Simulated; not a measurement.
# Relaxing Ge₃N

All numbers below come from an electronic-structure code, DFT PBE, scalar-relativistic, plane waves, PAW. Cutoff 420 eV, Γ-centred k mesh, Gaussian smearing, no spin polarisation in the final step.

The start puts Ge₃N on the A15 structure type (Pm-3n, No. 223), with N in place of Si, Ge in place of Cr, at a guessed volume.

```xyz
8
Lattice="4.9992 0.0000 0.0000 0.0000 4.9992 0.0000 0.0000 0.0000 4.9992" Properties=species:S:1:pos:R:3 pbc="T T T"
Ge    0.0000    2.4996    1.2498
Ge    0.0000    2.4996    3.7494
Ge    1.2498    0.0000    2.4996
Ge    3.7494    0.0000    2.4996
Ge    2.4996    3.7494    0.0000
Ge    2.4996    1.2498    0.0000
N     0.0000    0.0000    0.0000
N     2.4996    2.4996    2.4996
```

Cell and atoms relax at zero pressure; the relaxation can't lower the symmetry of the start. After a coarse first stage the cell is made exact in the group found at 0.06 Å.

Energies over the elements count from the elements' standard structures at the same level (N₂ as a molecule), with no empirical corrections.

(1) Describe the relaxed structure.

(2) What are its volume, energy, density and gap?

Answers

(1) It keeps Pm-3n (No. 223). The result has the A15 structure. Conventional cell: a = 5.065 Å. Ge is coordinated by 2 Ge at 2.53 Å, 4 N at 2.83 Å and 8 Ge at 3.10 Å; around N lie 12 Ge at 2.83 Å.

Space group Pm-3n (No. 223). a = 5.065 Å, b = 5.065 Å, c = 5.065 Å, α = 90.00°, β = 90.00°, γ = 90.00°
```csv
atom,site,symmetry,x,y,z
Ge,6c,-4m.2,0.0000,0.5000,0.2500
N,2a,m-3.,0.0000,0.0000,0.0000
```

(2) The volume per atom is 16.24 Å³ and the density is 5.93 g/cm³. The energy over the elements is 1.18 eV/atom and the gap on the 8×8×8 mesh is 0 eV (a metal).

The final run used a 8×8×8 mesh on its 8-atom cell and 0.10 eV smearing. For metals, differences of a few meV/atom aren't resolved. Symmetry constrained the relaxation, so the result can be a saddle point.

Cost: 3 runs of about 1.4 core-minutes in all, on Arm Neoverse V1 (shared hosts).